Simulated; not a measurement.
Here is a calculation.

File input:

```
crystal:
  lattice:
    - [3.30628789, 0.0, 0.0]
    - [0.0, 3.35484189, 0.0]
    - [0.0, 0.0, 2.94334259]
  atoms:
    - { symbol: Zr, position: [0.0, 0.5, 0.14302014] }
    - { symbol: B, position: [0.5, 0.0, 0.76846692] }
hamiltonian:
  xc: r2scanh
  pseudopotentials: { kind: paw }
kpoints:
  mp_grid: { grid: [4, 4, 5] }
scf:
  occupations: { method: fermi_dirac, width: 0.05 }
output:
  forces: true
  stress: true
  eigenvalues: true
  write_density: true
  write_potential: true
  elf: true
  volumetric_format: npy
```

Estimate the pressure.

-16.7 GPa.

Predict the band gap on the k mesh.

none (metal or under the smearing width).

Predict the largest force.

0.281 eV/Å.

Stress tensor (GPa, compression positive):
```
-18.79   0.00   0.00
  0.00 -15.86   0.00
  0.00   0.00 -15.55
```

Caveat: the k mesh is coarse (spacing up to 0.48 Å⁻¹), so the values aren't converged, least of all with exact exchange; so large a pressure means that the cell lies far from this level's equilibrium, or that cutoff or potentials fall short; the PAW data sets come from PBE, with cores solved anew for the run's functional, which leaves a small shift of forces and pressure; the thresholds are loose for stress.

The r2SCANh single point behind this (2 atoms in its input) needed 16 s (wall time) on one NVIDIA H100 GPU, with 2 threads of AMD EPYC 7R13 (Zen 3). The host was shared with other jobs. The program was a development build.
